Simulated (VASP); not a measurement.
**HgS in VASP 6.6.1, single-point calculation**

INCAR

```
GGA = CA
NELM = 80
NBANDS = 16
ISYM = 0
NSW = 0
LCHARG = .FALSE.
ISMEAR = -1
LASPH = .TRUE.
ENCUT = 520
EDIFF = 1E-7
ISIF = 2
SIGMA = 0.02
LWAVE = .FALSE.
PREC = Accurate
LREAL = .FALSE.
IBRION = -1
```

KPOINTS

```
KPOINTS created by Atomic Simulation Environment
0
Gamma
4 4 4
0 0 0
```

POSCAR

```
Hg S
 1.0000000000000000
    -0.0000000000000000    2.9651863022279592    2.9651863022279592
     2.9651863022279592    0.0000000000000000    2.9651863022279592
     2.9651863022279592    2.9651863022279592    0.0000000000000000
 Hg  S
   1   1
Cartesian
  0.0000000000000000 -0.0000000000000000  0.0000000000000000
  1.4825931511139794  1.4825931511139794  1.4825931511139794
```

The recommended LDA PAW datasets give the neutral cell 18 valence electrons.

Command

```
mpirun -np 1 vasp_std
```

OSZICAR

```
N       E                     dE             d eps       ncg     rms          rms(c)
DAV:   1     0.108987918541E+03    0.10899E+03   -0.87010E+03  1176   0.102E+03
DAV:   2    -0.213025400569E+01   -0.11112E+03   -0.10311E+03  1360   0.244E+02
DAV:   3    -0.630961152087E+01   -0.41794E+01   -0.41662E+01  1544   0.483E+01
DAV:   4    -0.633581586793E+01   -0.26204E-01   -0.26201E-01  1376   0.387E+00
DAV:   5    -0.633616957321E+01   -0.35371E-03   -0.35369E-03  1496   0.436E-01    0.960E+00
DAV:   6    -0.592156534434E+01    0.41460E+00   -0.69181E-01  1696   0.120E+01    0.746E+00
DAV:   7    -0.590591874579E+01    0.15647E-01   -0.13464E-01  1544   0.263E+00    0.333E+00
DAV:   8    -0.590078220250E+01    0.51365E-02   -0.16013E-02  1256   0.151E+00    0.202E-01
DAV:   9    -0.590039430738E+01    0.38790E-03   -0.16426E-03  1512   0.603E-01    0.630E-02
DAV:  10    -0.590039063872E+01    0.36687E-05   -0.14735E-04  1216   0.108E-01    0.682E-02
DAV:  11    -0.590038893876E+01    0.17000E-05   -0.96186E-06  1600   0.255E-02    0.446E-02
DAV:  12    -0.590038815354E+01    0.78522E-06   -0.10267E-05  1408   0.422E-02    0.207E-02
DAV:  13    -0.590038813910E+01    0.14438E-07   -0.14015E-06  1456   0.115E-02    0.583E-03
DAV:  14    -0.590038809049E+01    0.48614E-07   -0.71566E-08   816   0.322E-03
   1 F= -.59003881E+01 E0= -.58997914E+01  d E =-.119346E-02
```

From OUTCAR

```
k-points           NKPTS =     36   k-points in BZ     NKDIM =     36   number of bands    NBANDS=     16

   NELECT =      18.0000    total number of electrons

   dimension x,y,z NGX =    32 NGY =   32 NGZ =   32
   dimension x,y,z NGXF=    64 NGYF=   64 NGZF=   64

  energy-cutoff  :      520.00
  volume of cell :       52.14
      direct lattice vectors                 reciprocal lattice vectors
     0.000000000  2.965186302  2.965186302    -0.168623469  0.168623469  0.168623469
     2.965186302  0.000000000  2.965186302     0.168623469 -0.168623469  0.168623469
     2.965186302  2.965186302  0.000000000     0.168623469  0.168623469 -0.168623469

 k-points in reciprocal lattice and weights: KPOINTS created by Atomic Simulation Env
   0.00000000  0.00000000  0.00000000       0.016
   0.25000000  0.00000000  0.00000000       0.031
   0.00000000  0.25000000  0.00000000       0.031
   0.00000000  0.00000000  0.25000000       0.031
   0.25000000  0.25000000  0.25000000       0.031
   0.50000000  0.00000000  0.00000000       0.016
   0.00000000  0.50000000  0.00000000       0.016
   0.00000000  0.00000000  0.50000000       0.016
   ...

 E-fermi :   1.5766

 k-point     1 :       0.0000    0.0000    0.0000
  band No.  band energies     occupation
      1     -11.3933      2.00000
      2      -5.3708      2.00000
      3      -5.3708      2.00000
      4      -5.3708      2.00000
      5      -4.5422      2.00000
      6      -4.5422      2.00000
      7       0.8762      2.00000
      8       1.5628      1.33334
      9       1.5628      1.33333
     10       1.5628      1.33333
     11       7.4832      0.00000
     12       7.4832      0.00000
     13       7.4832      0.00000
     14      11.0250      0.00000
     15      13.0565      0.00000
     16      13.0565      0.00000

 k-point     2 :       0.2500    0.0000    0.0000
  band No.  band energies     occupation
      1     -11.1413      2.00000
      2      -5.2608      2.00000
      3      -5.2608      2.00000
      4      -5.2010      2.00000
      5      -4.5370      2.00000
      6      -4.5370      2.00000
      7      -1.3915      2.00000
      8       1.0883      2.00000
      9       1.0883      2.00000
     10       2.8004      0.00000
     11       6.9699      0.00000
     12       8.0434      0.00000
     13       8.0434      0.00000
     14      11.8732      0.00000
     15      12.0757      0.00000
     16      12.0757      0.00000

 k-point     3 :       0.0000    0.2500    0.0000
  band No.  band energies     occupation
      1     -11.1413      2.00000
      2      -5.2608      2.00000
      3      -5.2608      2.00000
      4      -5.2010      2.00000
      5      -4.5370      2.00000
      6      -4.5370      2.00000
      7      -1.3915      2.00000
      8       1.0883      2.00000
      9       1.0883      2.00000
     10       2.8004      0.00000
     11       6.9699      0.00000
     12       8.0434      0.00000
     13       8.0434      0.00000
     14      11.8732      0.00000
     15      12.0757      0.00000
     16      12.0757      0.00000

 ...

  Total       -0.9019276     -0.9019312     -0.9019312     -0.0000013     -0.0000073     -0.0000018
  in kB      -27.7138137    -27.7139256    -27.7139246     -0.0000410     -0.0002238     -0.0000558
  external PRESSURE =     -27.7138880 kB  Pullay stress =       0.0000000 kB

 POSITION                                       TOTAL-FORCE (eV/Angst)
 -----------------------------------------------------------------------------------
      0.00000      0.00000      0.00000        -0.000002      0.000002      0.000001
      1.48259      1.48259      1.48259         0.000002     -0.000002     -0.000001
 -----------------------------------------------------------------------------------
    total drift:                                0.000005      0.000004      0.000002

  FREE ENERGIE OF THE ION-ELECTRON SYSTEM (eV)
  ---------------------------------------------------
  free  energy   TOTEN  =        -5.9003880905 eV

  energy  without entropy=       -5.8991946264  energy(sigma->0) =       -5.89979136
```

It converged. Results: gap between bands v and c on the k mesh 0.00 eV; least direct gap on the k mesh 0.00 eV; pressure -2.8 GPa. Band v is the last that the valence electrons fill when counted band by band, and c is the next.

These settings aren't sound, so the numbers aren't properties of the crystal.

On sound settings LDA gives a gap of 0.00 eV on its mesh and a pressure of -3.1 GPa for the intended cell.

The run took about 8.9 s on one core of a shared host (Intel Xeon 6975P-C) and held 0.17 GiB at most.
